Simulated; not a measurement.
**MnCl₃: from a trial structure to a relaxed crystal**

These are results of DFT PBE, scalar-relativistic, plane waves, PAW, not measurements. Cutoff 420 eV, Γ-centred k mesh, Gaussian smearing, collinear spin, first started from parallel moments.

The start puts MnCl₃ on the sites of a reported Cu3Pd cell (P4/mmm, No. 123), with Mn in place of Pd, Cl in place of Cu, at a guessed volume.

```
CELL_PARAMETERS angstrom
4.44167 0.00000 0.00000
0.00000 4.44167 0.00000
0.00000 0.00000 4.39602
ATOMIC_POSITIONS crystal
Mn 0.00000 0.00000 0.00000
Cl 0.00000 0.50000 0.50000
Cl 0.50000 0.00000 0.50000
Cl 0.50000 0.50000 0.00000
```

Cell and atoms relax at zero pressure; the relaxation can't lower the symmetry of the start.

Energies over the elements count from the elements' standard structures at the same level (Cl₂ as a molecule), with no empirical corrections.

Describe the relaxed structure.

It keeps P4/mmm (No. 123). Conventional cell: a = 4.629 Å, c = 3.858 Å. Around Mn lie 8 Cl at 3.01 Å, 4 Cl at 3.27 Å and 2 Mn at 3.86 Å; around Cl on Wyckoff site e (2 atoms of the primitive cell) lie 4 Cl at 3.01 Å, 4 Mn at 3.01 Å, 4 Cl at 3.27 Å and 2 Cl at 3.86 Å; around Cl on Wyckoff site c (1 atom of the primitive cell) lie 8 Cl at 3.01 Å, 4 Mn at 3.27 Å and 2 Cl at 3.86 Å.

```cif
data_structure
_symmetry_space_group_name_H-M 'P4/mmm'
_symmetry_Int_Tables_number 123
_cell_length_a 4.6291
_cell_length_b 4.6291
_cell_length_c 3.8577
_cell_angle_alpha 90.000
_cell_angle_beta 90.000
_cell_angle_gamma 90.000
_cell_volume 82.67
loop_
_atom_site_label
_atom_site_type_symbol
_atom_site_symmetry_multiplicity
_atom_site_Wyckoff_symbol
_atom_site_fract_x
_atom_site_fract_y
_atom_site_fract_z
_atom_site_occupancy
Mn1 Mn 1 a 0.00000 0.00000 0.00000 1
Cl1 Cl 2 e 0.00000 0.50000 0.50000 1
Cl2 Cl 1 c 0.50000 0.50000 0.00000 1
```

What are its volume, energy, gap and moment?

The volume per atom is 20.67 Å³ and the density is 3.24 g/cm³. The energy over the elements is 0.03 eV/atom. The gap on the 10×10×10 mesh is 0 eV (a metal). The net moment per atom is 1.04 μB. The largest site moment is 4.66 μB.

The final run used a 10×10×10 mesh on its 4-atom cell and 0.10 eV smearing. The k mesh leaves about 4 meV/atom of noise in metals. A structure relaxed within its symmetry needn't be a true minimum. The steps took of the order of 5 core-minutes in all.

Hardware used for the timed run behind this: one thread of Intel Xeon Platinum 8488C (Sapphire Rapids). The host was shared, and the program was a development build.
